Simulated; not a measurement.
The calculation used DFT PBE, scalar-relativistic, plane waves, PAW. All cells share a 420 eV cutoff and Γ-centred k meshes spaced at most about 0.3 Å⁻¹ (about 0.25 or finer for metals, 2π included). No spin polarisation.

Temperature and zero-point effects are left out.

Two forms of Al3B2Sb5 were relaxed alike.

1.

```yaml
crystal:
  lattice:
    - [-2.04797, 2.04797, 15.01281]
    - [2.04797, -2.04797, 15.01281]
    - [2.04797, 2.04797, -15.01281]
  atoms:
    - { symbol: Al, position: [0.25000, 0.75000, 0.50000] }
    - { symbol: Al, position: [0.44498, 0.94498, 0.50000] }
    - { symbol: Al, position: [0.05502, 0.55502, 0.50000] }
    - { symbol: B, position: [0.84745, 0.34745, 0.50000] }
    - { symbol: B, position: [0.65255, 0.15255, 0.50000] }
    - { symbol: Sb, position: [0.61079, 0.61079, 0.00000] }
    - { symbol: Sb, position: [0.19434, 0.19434, 0.00000] }
    - { symbol: Sb, position: [0.80566, 0.80566, 0.00000] }
    - { symbol: Sb, position: [0.38921, 0.38921, 0.00000] }
    - { symbol: Sb, position: [0.00000, 0.00000, 0.00000] }
```

2.

```yaml
crystal:
  lattice:
    - [-2.04935, 2.04935, 14.91398]
    - [2.04935, -2.04935, 14.91398]
    - [2.04935, 2.04935, -14.91398]
  atoms:
    - { symbol: Al, position: [0.25000, 0.75000, 0.50000] }
    - { symbol: Al, position: [0.86078, 0.36078, 0.50000] }
    - { symbol: Al, position: [0.63922, 0.13922, 0.50000] }
    - { symbol: B, position: [0.45889, 0.95889, 0.50000] }
    - { symbol: B, position: [0.04111, 0.54111, 0.50000] }
    - { symbol: Sb, position: [0.69454, 0.69454, 0.00000] }
    - { symbol: Sb, position: [0.30546, 0.30546, 0.00000] }
    - { symbol: Sb, position: [0.91691, 0.91691, 0.00000] }
    - { symbol: Sb, position: [0.50000, 0.50000, 0.00000] }
    - { symbol: Sb, position: [0.08309, 0.08309, 0.00000] }
```

Problem. Which arrangement of the elements on these sites is preferred, and by what margin?

Solution. Cell 2 is lower, by 25 meV/atom. The two share one framework of sites and differ in which element sits where. Cell 1 has Al and B ordered on zinc blende sites, space group I-4m2 (No. 119), 25.2 Å³/atom and no gap on its mesh; cell 2 has Al and B ordered on zinc blende sites, space group I-4m2 (No. 119), 25.1 Å³/atom and a gap of 0.21 eV. Counting Sb atoms around Al and B (those within 1.25 times the shortest such distance or 1.15 times the sum of covalent radii, 1.27 where that leaves under three), cell 1 and cell 2 both have Al 4, B 4. Even the lower one lies +0.19 eV/atom against the reference forms of the elements (uncorrected), so neither is stable at this level. In cell 1, Al on a site of symmetry -4m2 is surrounded by 4 Sb at 2.64 Å; B has 4 Sb at 2.40 Å; Sb on a site of symmetry 2mm is surrounded by 2 B at 2.40 Å and 2 Al at 2.65 Å; 3 more sites not described. In cell 2, Al on a site of symmetry -4m2 is surrounded by 4 Sb at 2.63 Å; B is surrounded by 4 Sb at 2.39–2.40 Å; around Sb on a site of symmetry 2mm lie 4 Al at 2.63 Å; 3 more sites not described. Both come from invented guesses.

For metals, differences of a few meV/atom aren't resolved. These runs have no spin–orbit coupling, which can matter for Sb. Kohn–Sham gaps at this level usually fall short of measured ones. The missing spin–orbit coupling can work the other way here. Cells relaxed within their symmetry can be saddle points.
